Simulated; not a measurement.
All cells: G0W0@PBE, full frequency by contour deformation, hard PAW set made for 700 eV, band sums completed; response cutoff 200 eV, empty bands to 110 eV before completion, primitive cells on a 4×4×4 mesh, no spin-orbit coupling. Band edges are those of the mesh. The build that completes the sums treats q → 0 its own way. The mesh is coarse, the sums aren't at the basis limit and many cells are compressed or hypothetical, so the values aren't those of the ambient crystals.

Task: Order these cells by the G0W0 gap between the Kohn-Sham band edges, smallest first.
A. AlP (F-43m), 2 atoms, 18.3 Å³ an atom
B. KBr (Fm-3m), 2 atoms, 34.6 Å³ an atom
C. OsO2 (Fm-3m), 3 atoms, 9.5 Å³ an atom
D. CaO (Fm-3m), 2 atoms, 12.5 Å³ an atom

Result: C (1.89 eV), A (2.23 eV), D (6.15 eV), B (7.30 eV).

This ran on a trial build of the method. Model cells at fixed atoms, which needn't be the relaxed known crystals. OsO2: open d or f shells are treated without spin polarisation, so the state needn't be the lowest. The mesh overscreens AlP strongly, which shrinks the G0W0 correction.
